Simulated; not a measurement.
Level of theory: DFT PBE, scalar-relativistic, plane waves, PAW. Settings: cutoff 420 eV, Γ-centred meshes spaced at most about 0.3 Å⁻¹, and about 0.25 Å⁻¹ or finer for metals (2π included), Gaussian smearing. No spin polarisation.

Temperature and zero-point effects are left out.

Question: Which of these relaxed structures of Si₅P is the lowest in energy?
A. Space group P6/mmm (No. 191), hexagonal, a = 4.410 Å, c = 5.237 Å. Si on a site of symmetry 3m has 5 Si at 2.55–2.65 Å, 3 P at 2.86 Å and 3 Si at 2.87 Å; around Si on a site of symmetry 6/mmm lie 2 P at 2.62 Å and 12 Si at 2.87 Å; P has 2 Si at 2.62 Å and 12 Si at 2.86 Å.
B. Space group P6/mmm (No. 191), hexagonal, a = 4.833 Å, c = 4.758 Å. Around Si on a site of symmetry -6m2 lie 9 Si at 2.76–2.79 Å and 3 P at 2.79 Å; Si on a site of symmetry mmm is surrounded by 4 Si at 2.42 Å and 4 Si at 2.76 Å; P is surrounded by 6 Si at 2.79 Å and 12 Si at 3.39 Å.

Answer: A. The other, B, lies 136 meV/atom higher. Counting Si atoms around P (those within 1.25 times the shortest such distance or 1.15 times the sum of covalent radii, 1.27 where that leaves under three; a plus sign parts nearer from farther groups; the shortest distance is added where it exceeds 1.18 times the sum of covalent radii): A has P 2+12 from 2.6 Å; B has P 6+12 from 2.8 Å. A holds Si–Si bonds in all directions (shortest 2.55 Å); B holds Si–Si nets (shortest 2.42 Å). Both come from invented guesses. The lowest form computed isn't among them: it has space group Amm2 (No. 38), 21.2 Å³/atom and lies 0.40 eV/atom below the best shown. Even the lowest of the cells shown lies +0.53 eV/atom against the elements.

Cells relaxed within their symmetry can be saddle points. Some candidate types were left out of the draw beforehand, so a known form may be missing.
